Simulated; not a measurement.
Method: DFT PBE, scalar-relativistic, plane waves, PAW. All cells share a 420 eV cutoff and Γ-centred k meshes spaced about 0.3 Å⁻¹ or finer (0.25 for metals, 2π included). No spin polarisation.

This relaxed SrTa2O5 cell comes from a structure search over trial cells.

```yaml
crystal:
  lattice:
    - [2.06791, -6.14448, 0.00000]
    - [2.06791, 6.14448, 0.00000]
    - [0.00000, 0.00000, 3.97519]
  atoms:
    - { symbol: Sr, position: [0.50000, 0.50000, 0.00000] }
    - { symbol: Ta, position: [0.16575, 0.83425, 0.50000] }
    - { symbol: Ta, position: [0.83425, 0.16575, 0.50000] }
    - { symbol: O, position: [0.15750, 0.84250, 0.00000] }
    - { symbol: O, position: [0.84250, 0.15750, 0.00000] }
    - { symbol: O, position: [0.00000, 0.00000, 0.50000] }
    - { symbol: O, position: [0.34348, 0.65652, 0.50000] }
    - { symbol: O, position: [0.65652, 0.34348, 0.50000] }
```

Task: Is it a true minimum?

Result: As far as tested, yes. The phonons on a 2×2×2 q mesh of the computed 8-atom cell show no imaginary mode. (Phonon run: 8×8×8 k mesh, Gaussian smearing of 0.10 eV.) After random moves of the atoms it relaxes back. The optical modes at Γ run from 82 to 643 cm⁻¹, and the highest mode on the mesh lies at 771 cm⁻¹. Around Sr lie 12 O at 2.77–2.87 Å and 8 Ta at 3.52 Å; Ta has 6 O at 1.99–2.18 Å, 2 Ta at 2.93 Å and 4 Sr at 3.52 Å; O on a site of symmetry m2m has 2 Ta at 1.99 Å, 6 O at 2.77–2.87 Å and 2 Sr at 2.83 Å; around O on a site of symmetry mmm lie 2 Ta at 2.04 Å, 8 O at 2.77–2.82 Å and 4 Sr at 2.87 Å; 1 more site not described.

These runs have no spin–orbit coupling, which can matter for Ta. Phonons of metals hang on the k mesh and the smearing.

Wall time of the runs, where recorded: PBE cell relaxation (8 atoms), 2.9 min on one thread; PBE phonon run, 39 min on 3 threads. They ran on Arm Neoverse V1. Launch command of the longer: `dft run input.yaml --threads 3 --pin off --max-ram 7680MiB --backend cpu --events-out ev --progress --plain --runs-dir out`. Each time covers all that its run computed. The hosts were shared, so the times are rough. The program was a development build.
